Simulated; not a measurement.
SrZrO3 (cubic perovskite) was relaxed with 4 functionals, cell and atoms free, the symmetry of the start kept (meshes: PBE 6×6×6, r2SCAN 6×6×6, PBEsol 6×6×6, LDA 6×6×6). Calculated for a static, non-magnetic cell.

The PBE result:
```cif
data_structure
_symmetry_space_group_name_H-M 'Pm-3m'
_symmetry_Int_Tables_number 221
_cell_length_a 4.1721
_cell_length_b 4.1721
_cell_length_c 4.1721
_cell_angle_alpha 90.000
_cell_angle_beta 90.000
_cell_angle_gamma 90.000
_cell_volume 72.62
loop_
_atom_site_label
_atom_site_type_symbol
_atom_site_symmetry_multiplicity
_atom_site_Wyckoff_symbol
_atom_site_fract_x
_atom_site_fract_y
_atom_site_fract_z
_atom_site_occupancy
Sr1 Sr 1 a 0.00000 0.00000 0.00000 1
Zr1 Zr 1 b 0.50000 0.50000 0.50000 1
O1 O 3 c 0.50000 0.50000 0.00000 1
```

The symmetry is Pm-3m (No. 221, cubic); a = 4.172 Å in the conventional setting, 14.52 Å³ an atom. Sr has 12 O at 2.95 Å; Zr has 6 O at 2.09 Å; O has 2 Zr at 2.09 Å and 4 Sr at 2.95 Å.

**Question.** Order the functionals by the relaxed volume, smallest first.
A. PBE
B. PBEsol
C. r2SCAN
D. LDA

**Answer.** D (13.74 Å³/atom), B (14.09 Å³/atom), C (14.27 Å³/atom), A (14.52 Å³/atom).

**Question.** How does the cell change with r2SCAN?

**Answer.** a = 4.148 Å; the volume differs by -1.7 % from PBE's. Sr is surrounded by 12 O at 2.93 Å; Zr is surrounded by 6 O at 2.07 Å; O is surrounded by 2 Zr at 2.07 Å and 4 Sr at 2.93 Å.

**Question.** What lattice does PBEsol give?

**Answer.** a = 4.130 Å; the volume differs by -3.0 % from PBE's. Around Sr lie 12 O at 2.92 Å; around Zr lie 6 O at 2.06 Å; around O lie 2 Zr at 2.06 Å and 4 Sr at 2.92 Å.

**Question.** Held at the r2SCAN cell, what mean stress do LDA and PBE find, and does its sign point to their own minimum?

**Answer.** Yes. LDA -6.16 GPa, and its relaxed volume is -3.7 % from r2SCAN's; PBE +2.80 GPa, and its relaxed volume is +1.8 % from r2SCAN's. Compression counts positive, so a positive stress asks for a larger cell.

Wall times with 5 atoms in the input: LDA single point, 1.6 s; PBE band structure, 2.4 s; LDA relaxation, 6.7 s; PBEsol relaxation, 7.6 s; r2SCAN relaxation, 8.7 s; PBE relaxation, 9.3 s. They ran on 2 threads of AMD EPYC 7R13 (Zen 3). Launch command: `dft run input.yaml --threads 2 --pin off --max-ram 29491MiB --backend cpu --events-out ev --progress --plain --runs-dir out`. The times give a sense of scale, and aren't a controlled comparison. The hosts were shared, so the times are rough. The program was a development build.
